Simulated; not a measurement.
Method: DFT PBE, scalar-relativistic, plane waves, PAW. Settings: cutoff 420 eV, Γ-centred meshes spaced at most about 0.3 Å⁻¹, and about 0.25 Å⁻¹ or finer for metals (2π included), Gaussian smearing. No spin polarisation.

These are static total energies at zero pressure.

Problem. Order these relaxed structures of CaLu2Pd3C3 by energy, lowest first, with the energy over the lowest of them.
1.

```
Ca Lu Pd C
1.0
     6.03493    0.00000    0.00000
    -3.01747    5.22641    0.00000
     0.00000    0.00000    5.65492
Ca Lu Pd C
1 2 3 3
Direct
  0.00000 0.00000 0.00000
  0.66667 0.33333 0.00000
  0.33333 0.66667 0.50000
  0.81591 0.18409 0.50000
  0.81591 0.63183 0.50000
  0.36817 0.18409 0.50000
  0.00000 0.00000 0.50000
  0.33333 0.66667 0.11035
  0.33333 0.66667 0.88965
```

2.

```
Ca Lu Pd C
1.0
     7.38767    0.00000    0.00000
    -3.69383    6.39791    0.00000
     0.00000    0.00000    3.90999
Ca Lu Pd C
1 2 3 3
Direct
  0.00000 0.00000 0.50000
  0.33333 0.66667 0.00000
  0.66667 0.33333 0.00000
  0.37659 0.00000 0.50000
  0.62341 0.62341 0.50000
  0.00000 0.37659 0.50000
  0.35895 0.00000 0.00000
  0.64105 0.64105 0.00000
  0.00000 0.35895 0.00000
```

3.

```
Ca Lu Pd C
1.0
     5.57938    0.00000    0.00000
    -2.78969    4.83188    0.00000
     0.00000    0.00000    5.10900
Ca Lu Pd C
1 2 3 3
Direct
  0.00000 0.00000 0.00000
  0.33333 0.66667 0.50000
  0.66667 0.33333 0.50000
  0.48835 0.00000 0.00000
  0.51165 0.51165 0.00000
  0.00000 0.48835 0.00000
  0.15434 0.00000 0.50000
  0.84566 0.84566 0.50000
  0.00000 0.15434 0.50000
```

Solution. 3 (0 meV/atom), 2 (173 meV/atom), 1 (236 meV/atom). Forms: cell 3 P-62m; cell 2 P-62m; cell 1 P-6m2. Counting C atoms around Ca, Lu and Pd (those within 1.25 times the shortest such distance or 1.15 times the sum of covalent radii; a plus sign parts nearer from farther groups; the shortest distance is added where it exceeds 1.18 times the sum of covalent radii; a slash parts the counts of unlike sites): cell 3 has Ca 6, Lu 3, Pd 2+4 from 3.2 Å; cell 2 has Ca 6 from 3.3 Å, Lu 3, Pd 2; cell 1 has Ca 2, Lu 2/6 from 3.5 Å, Pd 1. Cell 3 holds C–C units of three or more atoms (shortest 1.49 Å); cell 1 holds C–C pairs (shortest 1.25 Å) (bonds between like non-metal atoms; other contacts aren't counted). All come from invented guesses.

Cells relaxed within their symmetry can be saddle points. Some structure types and database cells were kept out of the candidates from the start, so a known form may be missing.
